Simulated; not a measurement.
Computed with DFT PBE, scalar-relativistic, plane waves, PAW. Settings: cutoff 420 eV, Γ-centred meshes spaced at most about 0.3 Å⁻¹, and about 0.25 Å⁻¹ or finer for metals (2π included), Gaussian smearing. No spin polarisation.

Temperature and zero-point effects are left out.

Two forms of As₂CO₃ were relaxed alike.

1.

```xyz
6
Lattice="5.3338 0.0000 0.0000 -2.6669 4.6192 0.0000 0.0000 0.0000 4.1355" Properties=species:S:1:pos:R:3 pbc="T T T"
As    2.6669    1.5397    0.9019
As    0.0000    3.0795    3.2336
C     0.0000    0.0000    2.0677
O     2.6669    0.0000    0.0000
O    -1.3334    2.3096    0.0000
O     1.3334    2.3096    0.0000
```

2.

```xyz
6
Lattice="3.0658 0.0000 0.0000 0.0000 3.0658 0.0000 0.0000 0.0000 6.6564" Properties=species:S:1:pos:R:3 pbc="T T T"
As    0.0000    1.5329    4.7558
As    1.5329    0.0000    1.9006
C     0.0000    0.0000    0.0000
O     1.5329    1.5329    0.0000
O     0.0000    1.5329    2.5353
O     1.5329    0.0000    4.1211
```

Task: Which form is favoured at zero pressure, and by what margin per atom?

Result: Cell 2 is lower, by 31 meV/atom. Cell 1 has space group P-3m1 (No. 164), 17.0 Å³/atom and no gap on its mesh; cell 2 has space group P-4m2 (No. 115), 10.4 Å³/atom and no gap. The shortest distance is 1.78 Å (As–O) in cell 1 and 2.17 Å (C–O) in cell 2. Even the lower one lies +0.51 eV/atom against the reference forms of the elements (uncorrected), so neither is stable at this level. In cell 1, around As lie 3 O at 1.78 Å and 3 C at 3.29 Å; C has 6 As at 3.29 Å and 12 O at 3.37 Å (long against the sum of covalent radii); O has 2 As at 1.78 Å, 4 O at 2.67 Å and 4 C at 3.37 Å. In cell 2, As is surrounded by 5 O at 2.22–2.26 Å, 2 C at 2.44 Å and 2 O at 2.44 Å; around C lie 4 O at 2.17 Å and 4 As at 2.44 Å; around O on a site of symmetry -4m2 lie 4 C at 2.17 Å and 4 As at 2.44 Å; 1 more site not described. Both come from invented guesses.

No dispersion correction is applied, so the spacing and binding between layers, chains or molecules are poorly described (P-3m1), and this can change margins and order among such cells. The zero gap of P-3m1, P-4m2 may come from the functional, which often closes small gaps. C stands nearly free of neighbours here, and without spin polarisation the energy of such atoms comes out too high. Cells relaxed within their symmetry can be saddle points.
